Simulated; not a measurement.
# Ag: changes ranked by their effect on the pressure

```
CELL_PARAMETERS angstrom
2.75145 0.00000 0.00000
0.00000 2.75145 0.00000
0.00000 0.00000 2.75145
ATOMIC_POSITIONS crystal
Ag 0.00000 0.00000 0.00000
```

Conventional cell: a = 2.751 Å, b = 2.751 Å, c = 2.751 Å, α = 90.00°, β = 90.00°, γ = 90.00°. Ag (atom 1) is surrounded by 6 Ag at 2.75 Å.

The cell was built from the sc type and relaxed in the same program, and has space group Pm-3m; it needn't be a known or the stable phase.

Theory: DFT, PBE, all-electron LAPW, scalar-relativistic.

Sampling and basis: a Γ-centred 12×12×12 k mesh, Fermi–Dirac smearing of 0.05 eV, basis error target 0.25 meV/atom, no spin polarisation.

In this reference run the pressure is 0.0 GPa (positive in compression). Each change below is made alone, on the same k mesh, with fractional coordinates held unless an atom is moved; x, y and z are the Cartesian axes.

(1) One change shifts the pressure by -8.7 GPa. Which?
A. functional lda
B. functional r2scan
C. volume scaled by 1.03
D. functional pbesol
E. no relativity
F. spin-orbit coupling on

Results:

(1) A. The others give: spin-orbit coupling on, -0.1 GPa; no relativity, +4.9 GPa; functional pbesol, -5.2 GPa; functional r2scan, -2.7 GPa; volume scaled by 1.03, -1.8 GPa.

Run times: 7 timed runs behind this took 7.6 to 61 s of wall time each (median 10 s), on one thread (processor not recorded). Launch command of the longest: `dft run input.yaml --threads 1 --pin off --max-ram 2048MiB --backend cpu --events-out ev --progress --plain --runs-dir out`. The program was a development build.
